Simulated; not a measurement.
Input and command of a calculation (plane waves; scalar-relativistic PAW potentials unless the input names others):

```yaml
crystal:
  lattice:
    - [4.6202331043, 0.0, 0.0]
    - [0.0, 4.5296402983, 0.0]
    - [0.0, 0.0, 28.0]
  atoms:
    - { symbol: La, position: [0.0, 0.0, 0.5] }
    - { symbol: Bi, position: [0.5, 0.5, 0.5] }
  periodic: [true, true, false]
basis:
  ecutwfc: 420
kpoints:
  mp_grid: { grid: [10, 10, 1] }
hamiltonian:
  xc: r2scan
  dispersion: d3bj
scf:
  occupations: { method: gaussian, width: 0.1 }
output:
  forces: true
  eigenvalues: true
  stress: true
```

```bash
dft run input.yaml --threads 2 --pin off --max-ram 5632MiB --backend cpu --events-out ev --progress --plain --runs-dir out
```

Abridged log:
```
Warning: basis.ecutwfc = 420 eV is below the records' recommended 500 eV, and the density's cutoff is lower with it unless basis.ecutrho_ratio is high enough to keep the records' density cutoff: compare with a run at a higher cutoff
Warning: the engine holds no damping parameters fitted to this dispersion correction and functional, so the run takes those fitted to r2scan beside the three-body term, which d3bj leaves out (hamiltonian.dispersion, under Limitations)
Basis set: ecut = 420 eV, 11445 PW (Γ), exchange–correlation on 128×128×768 points (64 copies of the dense FFT grid, shifted against one another)
Bands: 17, of which v1, the nominal top of the filled ones, is band 13 counted from 1 (12 counted from 0)
Symmetry: 8 space group operations
k-points: 36 of 100
SCF iter   1: F=—  HF=-18676.877416 eV  |F-HF|=—  |Δ(HF+E_count)|=         —  Δρ=3.62e-3  dr2=1.72e-1  dr2_τ=5.32e-3  ethr=1.77e-3  ⟨swp⟩=7.6  Hψ=4088  notcnv=0
SCF iter   2: F=—  HF=-18676.965796 eV  |F-HF|=—  |Δ(HF+E_count)|=   8.84e-2  Δρ=5.36e-3  dr2=3.90e-1  dr2_τ=7.28e-3  ethr=6.62e-4  ⟨swp⟩=6.2  Hψ=2127  notcnv=0  recentre
SCF iter   3: F=—  HF=-18676.868805 eV  |F-HF|=—  |Δ(HF+E_count)|=   9.70e-2  Δρ=7.96e-4  dr2=5.63e-3  dr2_τ=4.08e-5  ethr=6.62e-4  ⟨swp⟩=5.3  Hψ=2558  notcnv=0  defer=1
SCF iter   4: F=—  HF=-18676.870290 eV  |F-HF|=—  |Δ(HF+E_count)|=   1.49e-3  Δρ=7.15e-4  dr2=5.34e-3  dr2_τ=6.94e-5  ethr=2.16e-5  ⟨swp⟩=4.8  Hψ=1921  notcnv=0  defer=2
SCF iter   5: F=—  HF=-18676.869260 eV  |F-HF|=—  |Δ(HF+E_count)|=   1.03e-3  Δρ=4.52e-4  dr2=2.26e-3  dr2_τ=1.30e-5  ethr=2.05e-5  ⟨swp⟩=2.5  Hψ=881  notcnv=0
SCF iter   6: F=—  HF=-18676.868813 eV  |F-HF|=—  |Δ(HF+E_count)|=   4.47e-4  Δρ=1.49e-4  dr2=2.09e-4  dr2_τ=2.24e-6  ethr=8.69e-6  ⟨swp⟩=2.9  Hψ=1043  notcnv=0
SCF iter   7: F=—  HF=-18676.868807 eV  |F-HF|=—  |Δ(HF+E_count)|=   5.74e-6  Δρ=8.03e-5  dr2=7.55e-5  dr2_τ=3.95e-7  ethr=8.04e-7  ⟨swp⟩=2.6  Hψ=971  notcnv=0
SCF iter   8: F=—  HF=-18676.868893 eV  |F-HF|=—  |Δ(HF+E_count)|=   8.58e-5  Δρ=3.73e-5  dr2=1.70e-5  dr2_τ=1.22e-7  ethr=2.90e-7  ⟨swp⟩=2.6  Hψ=959  notcnv=0
SCF iter   9: F=—  HF=-18676.868891 eV  |F-HF|=—  |Δ(HF+E_count)|=   2.37e-6  Δρ=3.51e-6  dr2=2.14e-7  dr2_τ=1.17e-9  ethr=6.52e-8  ⟨swp⟩=3.0  Hψ=1115  notcnv=0
SCF iter  10: F=-18676.868891 eV  HF=-18676.868891 eV  |F-HF|=5.45e-9  |Δ(HF+E_count)|=   3.34e-8  Δρ=6.08e-7  dr2=1.96e-9  dr2_τ=7.08e-11  ethr=3.85e-10  ⟨swp⟩=17.6  Hψ=5720  notcnv=0
SCF 1 converged in 10 iterations: F = -18676.868891 eV  dr2 = 1.96e-9
SCF converged after 10 iterations
Free energy (F): -18676.868891 eV
Harris-Foulkes:  -18676.868891 eV  (|F-HF|=5.45e-9)
Internal energy: -18676.868259 eV  (E = F + TS)
E sigma→0 (E₀):  -18676.868575 eV
Entropy (-TS):   -0.000631 eV (-0.316 meV/atom)
Fermi energy:    -3.292970 eV
  E_disp       = -0.122952  (pairwise vdW)
--- Forces (eV/Å), atoms counted from 1 ---
  atom   1  La     0.00000000     0.00000000     0.00000000
  atom   2  Bi     0.00000000     0.00000000     0.00000000
--- 2D stress c σ (N/m, compression-positive) ---
       -0.801364       0.000000       0.000000
        0.000000      -0.396024       0.000000
        0.000000       0.000000       0.000000
  P = ½ c Tr σ = -0.5987 N/m
```

Apart from outputs and empty bands, the input differs from a reference run on usual settings in hamiltonian.xc: "pbe" → "r2scan". The reference, at the same geometry (not necessarily relaxed), gave largest force 0.000 eV/Å, gap on the mesh 0.03 eV. This run converged in 10 SCF iterations with a total energy on another zero, largest force 0.000 eV/Å, gap on the mesh 0.16 eV.

Spin-orbit coupling is left out, which matters for the bands of heavy elements. The sheet is a generated trial structure of the square type, which may not exist.

It took 26 s on 2 threads of Arm Neoverse V1, on a shared host, peak memory 1.5 GiB.
